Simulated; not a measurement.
A single layer of PbO2 after relaxation (a trial structure of the 1T type):

```
Pb O
1.0
     3.39890    0.00000    0.00000
    -1.69945    2.94353    0.00000
     0.00000    0.00000   32.00000
Pb O
1 2
Direct
  0.00000 0.00000 0.50000
  0.33333 0.66667 0.53334
  0.66667 0.33333 0.46666
```

Theory: DFT PBE+D3(BJ), scalar-relativistic, plane waves, PAW. Settings: cutoff 420 eV, Γ-centred mesh 9×9×1 on the computed 3-atom cell, Gaussian smearing of 0.02 eV; no spin polarisation. No periodic images along c.

```
Band gap on the sampled k points                  : 1.33 eV
Least direct gap                                  : 1.65 eV
Ionisation potential from the Kohn-Sham band edge : 8.12 eV
Electron affinity from the Kohn-Sham band edge    : 6.78 eV
Bader charges (e)                                 : Pb1 1.95, O2 -0.98, O3 -0.98
```

Spin-orbit coupling is left out, which matters for the bands of heavy elements.

Cost: the PBE+D3(BJ) single point behind this (3 atoms in its input) took 40 s (wall time) on one thread (processor not recorded). The program was a development build.
